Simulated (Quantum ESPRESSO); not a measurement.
The system is WC.

```
CELL_PARAMETERS angstrom
1.64035 -2.11804 0.00000
1.64035 2.11804 0.00000
0.00000 0.00000 4.30942
ATOMIC_POSITIONS crystal
W 0.50000 0.50000 0.50000
C 0.00000 0.00000 0.00000
```

The cell was built by a generator and needn't be a form met in nature.

```yaml
Program: Quantum ESPRESSO 7.5
Task: single point
Functional: PBE
Potentials_or_basis: SSSP 1.3 efficiency PBE
Cutoff: 748 eV
Density_cutoff: 5987 eV
k_mesh: 10 × 10 × 6
Occupations: fermi-dirac, width 0.05 eV
Spin: no spin polarisation
```

On this cell: pressure -32.2 GPa; largest force under 0.003 eV/Å; band gap on the k mesh none (metal or under the smearing width).

The same run follows on a disturbed copy (atoms moved at random, drawn with an rms of 0.05 Å):

```
W C
1.0
     1.64035   -2.11804    0.00000
     1.64035    2.11804    0.00000
     0.00000    0.00000    4.30942
W C
1 1
Cartesian
  1.7019 0.0167 2.1284
  0.0061 0.0227 -0.0415
```

**Question.** What does the disturbed cell give?

**Answer.** The energy (extrapolated to zero smearing) moves by -3.1 meV/atom; pressure -32.1 GPa; largest force 0.225 eV/Å; band gap on the k mesh none (metal or under the smearing width).

Forces in eV/Å, atoms in the order of the input:
```
W    0.189 -0.006  0.121
C   -0.189  0.006 -0.121
```

Stress tensor (GPa, compression positive):
```
-35.13   0.00   0.02
  0.00  -2.56   0.00
  0.02   0.00 -58.75
```

The energy falls, though the first cell shows no forces: that form is unstable against this distortion, unless noise or another electronic state is at work.

Caveats: the pressure on the cell as given is tens of GPa (some runs); the cell as given lies far from equilibrium (some runs).

Of two timed runs behind this (PBE single point; inputs of 2 atoms), the shorter took 37 s of wall time and the longer 69 s, on one thread of Arm Neoverse V2. Launch command of the longer: `OMP_NUM_THREADS=1 pw.x -in pw.in > pw.out`. The hosts were shared, so the times are rough.
